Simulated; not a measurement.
## Notes on a calculation: LuAs (PbO-type structure)

Computed with an electronic-structure code (plane waves, PAW, 420 eV cutoff): PBE, scalar-relativistic, no spin polarisation, 8×8×10 k-mesh, Gaussian smearing of 0.05 eV; PAW files: the program's generated set soft_2.

This is a trial structure: such lanthanide and actinide compounds mostly take the rock-salt structure.

Starting cell:

```xyz
4
Lattice="4.6672 0.0000 0.0000 0.0000 4.6672 0.0000 0.0000 0.0000 5.8810" Properties=species:S:1:pos:R:3 pbc="T T T"
Lu    2.3336    0.0000    1.3926
Lu    0.0000    2.3336    4.4884
As    0.0000    0.0000    0.0000
As    2.3336    2.3336    0.0000
```

The steps in volume:

```csv
run,level,k-mesh,kind,V (Å³/atom),P (GPa),E − E(final) (meV/atom),gap on the mesh (eV)
1,PBE,8×8×6,cell and atoms relaxed,21.75,0.0,-4.6,metal
2,PBE,8×8×10,cell and atoms relaxed,21.81,0.0,0.0,metal
```

The final structure (symmetry read at 0.01 Å). It takes space group P4/nmm (No. 129, tetragonal). The conventional cell has a = 5.004 Å, b = 5.004 Å, c = 3.483 Å, α = 90.00°, β = 90.00°, γ = 90.00°. Lu (site symmetry 4mm) is surrounded by 8 As at 2.92 to 3.19 Å. As (site symmetry -4m2) is surrounded by 8 Lu at 2.92 to 3.19 Å. (Neighbours are counted to 15 % beyond the shortest distance.)

- At the final geometry the gap, band path included, is zero (metallic).
- The equation of state gives B0 = 72 GPa.
- Against the elements' standard states, run alike and uncorrected, the formation energy is -0.93 eV/atom.
- The runs in the table took roughly 17 core-minutes.

**Why it comes out so.**

Formal charges Lu³⁺, As³⁻ balance and leave closed shells on every ion, yet the run finds no gap: the anions' valence bands overlap the cations' empty bands by 0.4 eV on the mesh. A better functional would shrink the overlap, but with one this large it would likely leave a semimetal or metal.

Bader charges against formal ones: Lu +1.53 (+3), As −1.53 (−3). The cations give up 51 % of the formal charge; Bader charges stay under formal ones because the anions' density reaches into the cations' basins, the more so the higher the formal charge and the softer the anion.

No spin–orbit coupling, a notable omission for heavy elements.
